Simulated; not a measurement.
**ScW: competing structures**

The calculation used DFT PBE, scalar-relativistic, plane waves, PAW. Settings: cutoff 420 eV, Γ-centred meshes spaced at most about 0.3 Å⁻¹, and about 0.25 Å⁻¹ or finer for metals (2π included), Gaussian smearing. Spin is collinear in cells that carry moments; the others ran without spin or lost their moments.

The zero of energy is the elements' standard structures at the same level; no fitted shifts are applied.

Temperature and zero-point effects are left out. Only the structures computed here compete, so a lower one can exist. These runs have no spin–orbit coupling, which can matter for W. Another magnetic order may lie lower.

Invented guesses were relaxed alike, and ends that match in structure, energy and magnetic state were merged. ΔE counts from the first row. Coordination counts all near atoms (those within 1.25 times the shortest distance at each site; a plus sign parts nearer from farther groups; a slash parts the counts of unlike sites). The ends were matched against large subsets of the Crystallography Open Database and the Materials Project, so a missing match doesn't prove that a structure is unreported.

```csv
#,reached from,type and space group,atoms,Å³/atom,coordination,ΔE (meV/atom),gap on mesh (eV),moments,in databases
1,a cell proposed by chemical analogy,P4/nmm (No. 129),8,20.0,"Sc 12/4+9, W 13/8+6",0,0.00,"parallel, 0.2 μB",no match
2,a cell proposed by chemical analogy,P4/nmm (No. 129),4,19.9,"Sc 13, W 13",16,0.00,none,no match
3,a cell proposed by chemical analogy,Cmme (No. 67),8,19.1,"Sc 4+6/6+6, W 8+6",102,0.00,none,no match
4,CuAu (L1_0) type (P4/mmm),"CuAu (L1_0), P4/mmm (No. 123)",2,18.4,"Sc 4+8, W 4+8",247,0.00,none,no match
5,caesium chloride type (Pm-3m),"caesium chloride, Pm-3m (No. 221)",2,18.3,"Sc 8+6, W 8+6",529,0.00,none,no match
```

The lowest: Space group P4/nmm (No. 129), tetragonal, a = 3.208 Å, c = 15.550 Å. Around Sc on its first site lie 4 W at 2.89 Å, 4 Sc at 3.21 Å, 1 W at 3.28 Å and 4 Sc at 3.42 Å; Sc on its second site has 8 Sc at 3.18–3.21 Å and 4 Sc at 3.42 Å; W on its first site is surrounded by 8 W at 2.71–2.81 Å, 5 W at 3.14–3.21 Å and 1 Sc at 3.28 Å; W on its second site is surrounded by 4 W at 2.71 Å, 4 Sc at 2.89 Å and 5 W at 3.14–3.21 Å. Its energy over the elements is +0.09 eV/atom. The separate elements lie lower, so it is unstable against them. An observed structure of this formula, if there is one, may be missing.

```yaml
crystal:
  lattice:
    - [3.20828, 0.00000, 0.00000]
    - [0.00000, 3.20828, 0.00000]
    - [0.00000, 0.00000, 15.54962]
  atoms:
    - { symbol: Sc, position: [0.00000, 0.50000, 0.73608] }
    - { symbol: Sc, position: [0.50000, 0.00000, 0.26392] }
    - { symbol: Sc, position: [0.50000, 0.00000, 0.57178] }
    - { symbol: Sc, position: [0.00000, 0.50000, 0.42822] }
    - { symbol: W, position: [0.00000, 0.50000, 0.94679] }
    - { symbol: W, position: [0.50000, 0.00000, 0.85099] }
    - { symbol: W, position: [0.50000, 0.00000, 0.05321] }
    - { symbol: W, position: [0.00000, 0.50000, 0.14901] }
```

The second: Space group P4/nmm (No. 129), tetragonal, a = 3.239 Å, c = 7.581 Å. Around Sc lie 4 W at 2.90 Å, 1 W at 3.18 Å, 4 Sc at 3.24 Å and 4 Sc at 3.48 Å; W has 4 W at 2.69 Å, 4 Sc at 2.90 Å, 1 Sc at 3.18 Å and 4 W at 3.24 Å. Counting all near atoms, the first has Sc 12/4+9, W 13/8+6 and the second has Sc 13, W 13. Cells relaxed within their symmetry can be saddle points.

Space group P4/nmm:1 (No. 129). a = 3.239 Å, b = 3.239 Å, c = 7.581 Å, α = 90.00°, β = 90.00°, γ = 90.00°
```
atom  site  symmetry       x       y       z
  Sc    2c       4mm  0.0000  0.5000  0.3272
   W    2c       4mm  0.0000  0.5000  0.9074
```

Some structure types and database cells were kept out of the candidates from the start, so a known form may be missing.
